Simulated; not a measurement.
The calculation used DFT PBE, scalar-relativistic, plane waves, PAW. All cells share a 420 eV cutoff and Γ-centred k meshes spaced at most about 0.3 Å⁻¹ (about 0.25 or finer for metals, 2π included). No spin polarisation in the final relaxations.

These are static total energies at zero pressure. All come from trial cells, and lower structures may exist.

Problem. These unrelaxed guesses for Mo₂WS₆ are each relaxed within their symmetry. Order them by the energy at which they end, lowest first.
A.

```xyz
9
Lattice="3.3887 0.0000 0.0000 -1.6943 2.9347 0.0000 0.0000 0.0000 19.6043" Properties=species:S:1:pos:R:3 pbc="T T T"
Mo    1.6943    0.9782   13.0695
Mo    0.0000    1.9565    6.5348
W     0.0000    0.0000    0.0000
S     0.0000    1.9565    1.6337
S     1.6943    0.9782    8.1685
S     0.0000    0.0000   14.7032
S     0.0000    1.9565   11.4358
S     1.6943    0.9782   17.9706
S     0.0000    0.0000    4.9011
```

B.

```xyz
9
Lattice="4.1529 0.0000 0.0000 -2.0764 3.5965 0.0000 0.0000 0.0000 13.0531" Properties=species:S:1:pos:R:3 pbc="T T T"
Mo    0.0000    2.3977    0.0000
Mo    2.0764    1.1988    0.0000
W     0.0000    0.0000    0.0000
S     1.3843    0.0000    1.1682
S    -0.6921    1.1988    1.1682
S     1.3843    2.3977    1.1682
S     1.3843    0.0000   11.8849
S    -0.6921    1.1988   11.8849
S     1.3843    2.3977   11.8849
```

Solution. B (ends in P-62m, 0 meV/atom), A (ends in P-3m1, 287 meV/atom).

Weakly bound directions are ill-defined at this level, which has no dispersion term (P-62m, P-3m1), and this can change margins and order among such cells. Spin–orbit coupling, which can matter for W, is left out. Cells relaxed within their symmetry can be saddle points. Some structure types and database cells were kept out of the candidates from the start, so a known form may be missing.

Of two of the runs behind this (PBE cell relaxation; inputs of 9 atoms), the shorter needed 41 s of wall time and the longer 69 s, on one thread of Intel Xeon Platinum 8375C (Ice Lake). Launch command: `dft run input.yaml --threads 1 --pin off --max-ram 2560MiB --backend cpu --events-out ev --progress --plain --runs-dir out`. The hosts were shared, so the times are rough. The program was a development build.
